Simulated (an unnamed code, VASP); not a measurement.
**SnTe2 in VASP and in the unnamed code**

```
CELL_PARAMETERS angstrom
2.07756 1.19948 6.19924
-2.07756 1.19948 6.19924
0.00000 -2.39896 6.19924
ATOMIC_POSITIONS crystal
Sn 0.99893 0.99893 0.99893
Te 0.43602 0.43602 0.43602
Te 0.23172 0.23172 0.23172
```

Alike in both runs: task single point; functional LDA; k mesh 6 × 6 × 6; occupations fermi-dirac, width 0.02 eV; no spin polarisation.

|  | VASP | unnamed code |
| --- | --- | --- |
| version | VASP 6.6.1 | unnamed code |
| potentials or method | VASP PAW LDA potentials, release 64 (Sn_d, Te) | plane waves |
| plane-wave cutoff (eV) | 520 | 420 |
| valence electrons in the cell | 26 | 46 |

The unnamed code gave:

```
pressure (GPa)                                  : -2.0
largest component of the traceless stress (GPa) : 0.30
rms of the force components (eV/Å)              : 0.084
```

Task: What did VASP give for the same quantities?

Result: Pressure (GPa): -1.9; largest component of the traceless stress (GPa): 0.26; rms of the force components (eV/Å): 0.087.

Atom by atom the forces differ by 0.004 eV/Å (rms over components). The two sets of potentials don't hold the same shells in valence.

The runs have no spin-orbit coupling, so splittings on Te are missing.

Run times:

- unnamed code: 4 s of wall time on 4 threads (processor not recorded), started by `dft run input.yaml --threads 4 --pin off --max-ram 3686MiB --backend cpu --events-out ev --progress --plain --runs-dir out`.

Each run was timed once on a shared host, so it is rough. A time includes anything else that the run computed. The unnamed code was a development build. These times show the scale of the cost.
